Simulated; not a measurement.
Input

```yaml
crystal:
  lattice:
    - [1.7328695504, 0.0, 0.0]
    - [-0.8664347752, 1.5007090521, 0.0]
    - [0.0, 0.0, 9.1411224406]
  atoms:
    - { symbol: C, position: [0.3333333333, 0.6666666667, 0.25] }
    - { symbol: C, position: [0.6666666667, 0.3333333333, 0.75] }
hamiltonian:
  xc: rpbe
  pseudopotentials:
    kind: paw
    paw:
      C: "pseudopotentials/C.paw"
basis:
  ecutwfc: 420
  fft_grid_basis: typed
kpoints:
  mp_grid: { grid: [34, 34, 6], shift: [0, 0, 0] }
magnetization:
  spin_polarized: false
scf:
  occupations: { method: fermi_dirac, width: 0.1 }
output:
  write_density: true
  write_potential: true
  elf: true
  volumetric_format: npy
```

Terminal output

```
Engine: dft, aarch64-unknown-linux-gnu
Pseudopotentials: kind: paw
Pseudopotential: C, paw, valence charge 4, recommended cutoff 420 eV (normal) 
Functional definition: RPBE
  parameter kappa = 0.804
  parameter beta = 0.06672455060314922
  exchange = rpbe_x(kappa = kappa, mu = beta*pi^2/3)
  correlation = pbe_c(beta = beta)
Crystal: 2 atoms, lattice volume = 23.772 Å³
Basis set: ecut = 420 eV, 457 PW (Γ)
Bands: 8, of which v1, the nominal top of the filled ones, is band 4 counted from 1 (3 counted from 0)
Symmetry: 24 space group operations
Space group: P63/mmc (ITA 194), of the structure as read, at distance tolerance 2.9e-5 Å
k-points: 456 of 6936
Non-local potential: C, projectors of the file, l = 0: 2, l = 1: 2, l = 2: 1
PAW form: soft (Blöchl's): semilocal exchange-correlation on the pseudo side does not see the compensation charge
PAW frozen core: C, regenerated for the run's functional, and the local potential with it (the file was generated under x = pbe(κ = 0.804, μ = 0.2195149727645171), c = pbe(β = 0.06672455060314922))
PAW one-centre angular grid: C, 110 points (default); XC on 64 Gauss nodes
Initial density: superposition of atomic densities (neutral atoms: chi_scale 0, normalization atom), corrected by the library's trained network
Initial wavefunctions: pseudopotential atomic-orbital guess
Functional: x = rpbe, c = pbe(β = 0.06672455060314922)
SCF iter   1: F=—  HF=-496.661289 eV  |F-HF|=—  |Δ(HF+E_count)|=         —  Δρ=9.41e-3  dr2=1.47e-2  ethr=1.77e-3  ⟨swp⟩=5.2  Hψ=26070  notcnv=0
SCF iter   2: F=—  HF=-496.671999 eV  |F-HF|=—  |Δ(HF+E_count)|=   1.07e-2  Δρ=1.26e-3  dr2=1.67e-4  ethr=1.84e-4  ⟨swp⟩=2.4  Hψ=8812  notcnv=0
SCF iter   3: F=—  HF=-496.672251 eV  |F-HF|=—  |Δ(HF+E_count)|=   2.53e-4  Δρ=2.05e-4  dr2=8.68e-6  ethr=2.08e-6  ⟨swp⟩=2.2  Hψ=5628  notcnv=0
SCF iter   4: F=—  HF=-496.672253 eV  |F-HF|=—  |Δ(HF+E_count)|=   1.60e-6  Δρ=4.38e-5  dr2=1.75e-7  ethr=1.09e-7  ⟨swp⟩=2.3  Hψ=5250  notcnv=0
iter 5 did not close the SCF: its close was put off for the readings that it lacked (scf_convergence_deferred on its scf_iter line)
SCF iter   5: F=-496.672253 eV  HF=-496.672253 eV  |F-HF|=9.30e-10  |Δ(HF+E_count)|=   3.82e-7  Δρ=3.12e-6  dr2=1.44e-9  ethr=2.18e-9  ⟨swp⟩=2.1  Hψ=5540  notcnv=0
SCF iter   6: F=-496.672253 eV  HF=-496.672253 eV  |F-HF|=1.24e-10  |Δ(HF+E_count)|=   1.23e-9  Δρ=4.03e-7  dr2=1.06e-10  ethr=1.80e-11  ⟨swp⟩=1.1  Hψ=11826  notcnv=0
SCF 1 converged in 6 iterations: F = -496.672253 eV  dr2 = 1.06e-10
SCF converged after 6 iterations
Free energy (F): -496.672253 eV
Harris-Foulkes:  -496.672253 eV  (|F-HF|=1.24e-10)
Internal energy: -496.646801 eV  (E = F + TS)
E sigma→0 (E₀):  -496.659527 eV
Entropy (-TS):   -0.025452 eV (-12.726 meV/atom)
Fermi energy:    4.856158 eV
--- Per-component energies (eV) ---
  E_band       = -32.785578
  E_kinetic    = 169.632030
  E_local      = -451.386735  (includes V_loc(G=0)·N_el)
  E_nonlocal   = 52.952511
  E_hartree    = 160.991408
  E_xc         = -94.055142
  E_vxc        = -116.224829  (∫ρ·V_xc dr)
  E_paw        = -198.594760  (= ΣΔE_a)
  E_vpaw       = -9.741620  (= ΣTr[D̂ρ^β])
  E_aug_tail   = 0.000008  (compensation charges beyond the density's cutoff)
  E_ewald      = -136.156492
  E_core_change = -0.029629  (= ΣΔE_core)
  E_smearing   = -0.025452  (= −TS)
  E_closure    = 0.000000  (closes the sum)
  Σ components = -496.672253   (vs F -496.672253, Δ=0.00e0)
--- Band table (eV; the first three rows and the last of 456) ---
  k-point 0: bands = ["-16.1584", "-16.1447", "-3.5571", "-3.2892", "7.7149", "10.6925", "13.4052", "19.8315"]
  k-point 1: bands = ["-16.1575", "-16.1456", "-3.5396", "-3.3080", "7.8383", "10.2746", "13.9589", "19.2411"]
  k-point 2: bands = ["-16.1550", "-16.1481", "-3.4923", "-3.3587", "8.1993", "9.5027", "15.1342", "17.9651"]
  k-point 455: bands = ["-1.5839", "-1.5839", "-0.3669", "-0.3669", "4.7424", "4.7424", "9.1945", "9.1945"]
```

Time and hardware: the run behind this (2 atoms in its input) took 2.5 s of wall time on 2 threads (processor not recorded). The program was a development build.
